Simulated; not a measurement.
# Relaxing titanium (simple cubic)

Theory: DFT, r2SCAN, plane waves (500 eV) with PAW, scalar-relativistic. (PAW data from PBE, frozen cores regenerated.)

k-point mesh 12×12×12, Fermi-Dirac smearing 0.1 eV, no spin polarisation. Cell and atoms relax.

Starting structure:

```
CELL_PARAMETERS angstrom
2.67171 0.00000 0.00000
0.00000 2.67171 0.00000
0.00000 0.00000 2.67171
ATOMIC_POSITIONS crystal
Ti 0.00000 0.00000 0.00000
```

What cell does the relaxation end in?

Pm-3m with a = 2.631 Å; 18.22 Å³ per atom against 19.07 at the start (-4.5 %).

How much energy does the relaxation gain?

9.6 meV per atom.

Path of the relaxation (the plane waves are chosen anew near the end, which can shift the energy a little):

```csv
step,E − E(final) (meV/atom),V (Å³/atom),P (GPa),max force (eV/Å)
0,9.55,19.071,-3.44,0.000
1,-0.46,18.157,0.26,0.000
2,-0.47,18.219,-0.01,0.000
3,0.00,18.219,-0.03,0.000
```

The r2SCAN relaxation behind this took 13 s of wall time on one thread of Intel Xeon Platinum 8259CL (Skylake/Cascade Lake). The host was shared, and the program was a development build.
